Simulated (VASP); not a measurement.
PrSb, 2 atoms in the cell. It takes space group Fm-3m (No. 225, cubic). The conventional cell has a = 6.361 Å, b = 6.361 Å, c = 6.361 Å, α = 90.00°, β = 90.00°, γ = 90.00°. Pr (site symmetry m-3m) has 6 Sb at 3.18 Å as nearest neighbours. Sb (site symmetry m-3m) has 6 Pr at 3.18 Å as nearest neighbours. The cell was built by a generator and isn't the measured one.

* Program: VASP 6.6.1
* Task: single point
* Functional: PBE
* Potentials or basis: VASP PAW PBE potentials, release 64 (Pr, Sb)
* Cutoff: 520 eV
* k mesh: 4 × 4 × 4
* Occupations: gaussian, width 0.05 eV
* Spin: collinear spin, typed start
* Starting moments: [2.0, 0.0] μB
* Hubbard terms: Pr f U = 6.0 eV
* Dipole correction: no
* Further INCAR settings: ALGO = Normal; EDIFF = 1e-06; NBANDS = 20

Potentials or basis: VASP PAW PBE potentials, release 64 (Pr, Sb).

Launch:

```sh
$ cat potpaw_PBE.64/Pr/POTCAR potpaw_PBE.64/Sb/POTCAR > POTCAR
$ mpirun -np 1 vasp_std > vasp.out
```

Hardware: 1 thread of Intel(R) Xeon(R) Platinum 8488C (Sapphire Rapids) (shared host).

Question: How long does it take, and how much memory?

Answer: It took 64 s on 1 thread of Intel(R) Xeon(R) Platinum 8488C (Sapphire Rapids), with other jobs on the host, peak memory 0.24 GiB. Counts: scf iterations 25, k points 8.
